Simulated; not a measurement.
Method: DFT PBE, scalar-relativistic, plane waves, PAW. All cells share a 420 eV cutoff and Γ-centred k meshes spaced at most about 0.3 Å⁻¹ (about 0.25 or finer for metals, 2π included). No spin polarisation.

Temperature and zero-point effects are left out.

Compare these two cells of AlIn2As2P, each relaxed at this level.

A. Space group P6/mmm (No. 191), hexagonal, a = 5.126 Å, c = 5.539 Å. Around Al lie 2 P at 2.77 Å and 6 As at 2.96 Å; In has 2 As at 2.77 Å, 3 In at 2.96 Å and 3 P at 2.96 Å; around P lie 2 Al at 2.77 Å and 6 In at 2.96 Å; As has 2 In at 2.77 Å, 3 As at 2.96 Å and 3 Al at 2.96 Å.

B. Space group P4/mmm (No. 123), tetragonal, a = 5.293 Å, c = 5.301 Å. Al is surrounded by 2 P at 2.65 Å; In has 2 P at 2.65 Å and 4 As at 3.02 Å; around P lie 4 In at 2.65 Å and 2 Al at 2.65 Å; As has 1 As at 2.40 Å, 1 As at 2.90 Å and 4 In at 3.02 Å.

Question: Which would you expect to be lower, and how large is the difference?

Answer: A is lower, by 141 meV/atom. A has space group P6/mmm (No. 191), 21.0 Å³/atom and no gap on its mesh; B has space group P4/mmm (No. 123), 24.8 Å³/atom and no gap. Counting As or P atoms around Al and In (for each partner element, those within 1.25 times its shortest distance or 1.15 times the sum of covalent radii, where it is the nearest in units of that sum or under 1.3; the shortest distance is added where it is long for a bond), A has Al 8 from 2.8 Å, In 5 and B has Al 2, In 6. B holds As–As pairs (shortest 2.40 Å); in A the shortest As–As distance is 2.96 Å. The denser one is the lower, and pressure would at first widen the difference. Even the lower one lies +0.11 eV/atom against the reference forms of the elements (uncorrected), so neither is stable at this level. Both come from invented guesses.

Cells relaxed within their symmetry can be saddle points.
